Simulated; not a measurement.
An input (plane waves, PAW) for TiSb2 in the CdI2-type structure that has something wrong with it:

```yaml
crystal:
  lattice:
    - [3.43531229339, 0.0, 0.0]
    - [-1.717656146695, 2.975067716009, 0.0]
    - [0.0, 0.0, 6.8113003925]
  atoms:
    - { symbol: Ti, position: [0.0, 0.0, 0.0] }
    - { symbol: Sb, position: [0.3333333333333, 0.6666666666667, 0.2974997649] }
    - { symbol: Sb, position: [0.6666666666667, 0.3333333333333, 0.7025002351] }
basis:
  ecutwfc: "120 eV"
  ecutrho_ratio: 4
kpoints:
  mp_grid: { grid: [10, 10, 6] }
hamiltonian:
  xc: pbe
scf:
  occupations: { method: gaussian, width: 0.05 }
  max_iter: 80
output:
  forces: true
  stress: true
```

Launched as:
```sh
dft run input.yaml --threads 2 --pin off --max-ram 2662MiB --backend cpu --events-out ev --progress --plain --runs-dir out
```

What the program printed:

```
Warning: basis.ecutwfc = 120 eV is below the records' recommended 420 eV, and the density's cutoff is lower with it unless basis.ecutrho_ratio is high enough to keep the records' density cutoff: compare with a run at a higher cutoff
Warning: basis.ecutrho_ratio = 4 (ecutrho = 480 eV) is below the records' recommended 1680 eV
```

SCF trace (energy estimate counted from the last row):
```tsv
iteration	ΔE (eV)	density residual (eV)
1	-137.808	2.36e2
2	-38.236	7.10e1
3	-0.820	1.40e0
4	-0.536	4.42e0
5	-0.117	3.23e-1
6	-0.011	4.47e-2
7	-0.016	1.35e-1
8	-2.9e-04	3.39e-2
9	3.3e-03	3.81e-3
10	3.5e-03	1.78e-4
11	3.5e-03	2.64e-6
12	0.000	6.81e-7
13	0.000	3.10e-8
```

```
SCF 1 converged in 13 iterations: F = -14972.074533 eV  dr2 = 3.10e-8
SCF converged after 13 iterations
Free energy (F): -14972.074533 eV
E sigma→0 (E₀):  -14972.072899 eV
Entropy (-TS):   -0.003268 eV (-1.089 meV/atom)
Fermi energy:    11.349967 eV
--- Forces (eV/Å), atoms counted from 1 ---
  atom   1  Ti     0.00000000     0.00000000     0.00000000
  atom   2  Sb     0.00000000     0.00000000     0.00588395
  atom   3  Sb     0.00000000     0.00000000    -0.00588395
--- Stress (GPa, compression-positive) ---
       -1.611221       0.000000       0.000000
        0.000000      -1.611221       0.000000
        0.000000       0.000000      -7.917216
  P = ⅓ Tr σ = -3.7132 GPa (-37.132 kbar)
```

Question: What is wrong with it?

Answer: A cutoff far too low. Against the sound input: basis.ecutwfc: 420 → "120 eV" (the cap on iterations is only a precaution).

The run converged all the same; its warnings (cutoff below recommended) point to the fault. Its energy lies 165650 meV/atom from the sound one. Cost: 1.6 s on 2 threads of Arm Neoverse V1 (shared host), peak memory 0.29 GiB. The run before the change (PBE, 420 eV, 10×10×6 mesh) gave:

| run | P (GPa) | gap on the mesh (eV) | cell moment (μB) | largest force component (eV/Å) |
| --- | --- | --- | --- | --- |
| sound | 0.0 | metal | – | 0.001 |
| spoiled | -3.7 | metal | – | 0.006 |

The start was a prototype's sites filled with these elements. The Crystallography Open Database lists the compound in space group I4/mcm, so this is a trial structure.
